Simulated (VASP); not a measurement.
GeSe in VASP 6.6.1, single-point calculation

INCAR

```
NBANDS = 17
SIGMA = 0.2
GGA = PE
EDIFF = 1E-7
ISYM = -1
NSW = 0
NELM = 71
LREAL = .FALSE.
PREC = High
LWAVE = .FALSE.
ISIF = 2
LASPH = .TRUE.
ISMEAR = 0
LCHARG = .FALSE.
IBRION = -1
ENCUT = 520
```

KPOINTS

```
KPOINTS created by Atomic Simulation Environment
0
Gamma
4 4 4
0 0 0
```

POSCAR

```
Ge Se
 1.0000000000000000
    -0.0000000000000000    2.8108905654226368    2.8108905654226368
     2.8108905654226368    0.0000000000000000    2.8108905654226368
     2.8108905654226368    2.8108905654226368   -0.0000000000000000
 Ge  Se
   1   1
Cartesian
 -0.0000000000000000 -0.0000000000000000  0.0000000000000000
  2.8108905654226368  2.8108905654226368  2.8108905654226368
```

The recommended PBE PAW datasets give the neutral cell 20 valence electrons.

Command

```
mpirun -np 1 vasp_std
```

OSZICAR

```
N       E                     dE             d eps       ncg     rms          rms(c)
DAV:   1     0.120219114967E+03    0.12022E+03   -0.10100E+04  2359   0.245E+03
DAV:   2     0.642437286032E+01   -0.11379E+03   -0.10908E+03  2408   0.466E+02
DAV:   3    -0.814657574664E+01   -0.14571E+02   -0.14403E+02  2434   0.102E+02
DAV:   4    -0.853806436991E+01   -0.39149E+00   -0.39102E+00  2762   0.167E+01
DAV:   5    -0.854287852846E+01   -0.48142E-02   -0.48138E-02  2727   0.221E+00    0.340E+00
DAV:   6    -0.845587162968E+01    0.87007E-01   -0.22734E-01  3497   0.320E+00    0.212E+00
DAV:   7    -0.845618130623E+01   -0.30968E-03   -0.38649E-02  2589   0.966E-01    0.953E-01
DAV:   8    -0.845735098233E+01   -0.11697E-02   -0.44341E-03  3007   0.748E-01    0.709E-02
DAV:   9    -0.845734821993E+01    0.27624E-05   -0.54622E-04  3128   0.282E-01    0.333E-02
DAV:  10    -0.845736485150E+01   -0.16632E-04   -0.66118E-05  2772   0.505E-02    0.995E-03
DAV:  11    -0.845736590121E+01   -0.10497E-05   -0.13276E-05  3313   0.467E-02    0.230E-03
DAV:  12    -0.845736588176E+01    0.19453E-07   -0.11226E-06  2989   0.129E-02    0.158E-03
DAV:  13    -0.845736565809E+01    0.22367E-06   -0.89086E-08  1988   0.460E-03    0.576E-04
DAV:  14    -0.845736557255E+01    0.85541E-07   -0.29265E-08  1392   0.109E-03
   1 F= -.84573656E+01 E0= -.84509703E+01  d E =-.127905E-01
```

From OUTCAR

```
k-points           NKPTS =     64   k-points in BZ     NKDIM =     64   number of bands    NBANDS=     17

   NELECT =      20.0000    total number of electrons

   dimension x,y,z NGX =    30 NGY =   30 NGZ =   30
   dimension x,y,z NGXF=    40 NGYF=   40 NGZF=   40

  energy-cutoff  :      520.00
  volume of cell :       44.42
      direct lattice vectors                 reciprocal lattice vectors
     0.000000000  2.810890565  2.810890565    -0.177879568  0.177879568  0.177879568
     2.810890565  0.000000000  2.810890565     0.177879568 -0.177879568  0.177879568
     2.810890565  2.810890565  0.000000000     0.177879568  0.177879568 -0.177879568

 k-points in reciprocal lattice and weights: KPOINTS created by Atomic Simulation Env
   0.00000000  0.00000000  0.00000000       0.016
   0.25000000  0.00000000  0.00000000       0.016
   0.50000000  0.00000000  0.00000000       0.016
  -0.25000000  0.00000000  0.00000000       0.016
   0.00000000  0.25000000  0.00000000       0.016
   0.25000000  0.25000000  0.00000000       0.016
   0.50000000  0.25000000  0.00000000       0.016
  -0.25000000  0.25000000  0.00000000       0.016
   ...

 E-fermi :   5.2916

 k-point     1 :       0.0000    0.0000    0.0000
  band No.  band energies     occupation
      1     -19.9784      2.00000
      2     -19.9784      2.00000
      3     -19.9751      2.00000
      4     -19.9750      2.00000
      5     -19.9750      2.00000
      6      -9.7069      2.00000
      7      -0.3056      2.00000
      8       2.8795      2.00000
      9       2.8795      2.00000
     10       2.8795      2.00000
     11       9.2735      0.00000
     12       9.2735      0.00000
     13       9.2736      0.00000
     14      11.2023      0.00000
     15      11.2023      0.00000
     16      11.2023      0.00000
     17      13.5763      0.00000

 k-point     2 :       0.2500    0.0000    0.0000
  band No.  band energies     occupation
      1     -19.9797      2.00000
      2     -19.9796      2.00000
      3     -19.9745      2.00000
      4     -19.9729      2.00000
      5     -19.9728      2.00000
      6      -9.1251      2.00000
      7      -2.4452      2.00000
      8       2.9413      2.00000
      9       2.9413      2.00000
     10       4.0815      2.00000
     11       7.1987      0.00000
     12       7.1988      0.00000
     13       7.2406      0.00000
     14      11.7334      0.00000
     15      12.7685      0.00000
     16      12.7686      0.00000
     17      17.2165      0.00000

 k-point     3 :       0.5000    0.0000    0.0000
  band No.  band energies     occupation
      1     -19.9812      2.00000
      2     -19.9811      2.00000
      3     -19.9741      2.00000
      4     -19.9705      2.00000
      5     -19.9704      2.00000
      6      -8.2427      2.00000
      7      -4.3076      2.00000
      8       3.1215      2.00000
      9       3.1215      2.00000
     10       5.2288      1.34272
     11       5.3543      0.65721
     12       5.8393      0.00011
     13       5.8393      0.00011
     14      14.5867      0.00000
     15      16.0237      0.00000
     16      16.6204      0.00000
     17      16.6204      0.00000

 ...

  Total        0.1594103      0.1594143      0.1594138      0.0003554      0.0003553      0.0003560
  in kB        5.7499659      5.7501082      5.7500898      0.0128189      0.0128153      0.0128404
  external PRESSURE =       5.7500546 kB  Pullay stress =       0.0000000 kB

 POSITION                                       TOTAL-FORCE (eV/Angst)
 -----------------------------------------------------------------------------------
      0.00000      0.00000      0.00000        -0.000000     -0.000000      0.000000
      2.81089      2.81089      2.81089         0.000000      0.000000     -0.000000
 -----------------------------------------------------------------------------------
    total drift:                               -0.000001      0.000000      0.000001

  FREE ENERGIE OF THE ION-ELECTRON SYSTEM (eV)
  ---------------------------------------------------
  free  energy   TOTEN  =        -8.4573655725 eV

  energy  without entropy=       -8.4445751022  energy(sigma->0) =       -8.45097034
```

It converged. Results: gap between bands v and c on the k mesh 0.13 eV; least direct gap on the k mesh 0.13 eV; pressure 0.6 GPa. Band v is the last that the valence electrons fill when counted band by band, and c is the next.

These settings aren't sound, so the numbers aren't properties of the crystal.

On sound settings PBE gives a gap of 0.13 eV on its mesh and a pressure of 1.3 GPa for the intended cell.

The run took about 37 s on one core of a shared host (Intel Xeon Platinum 8488C) and held 0.17 GiB at most.
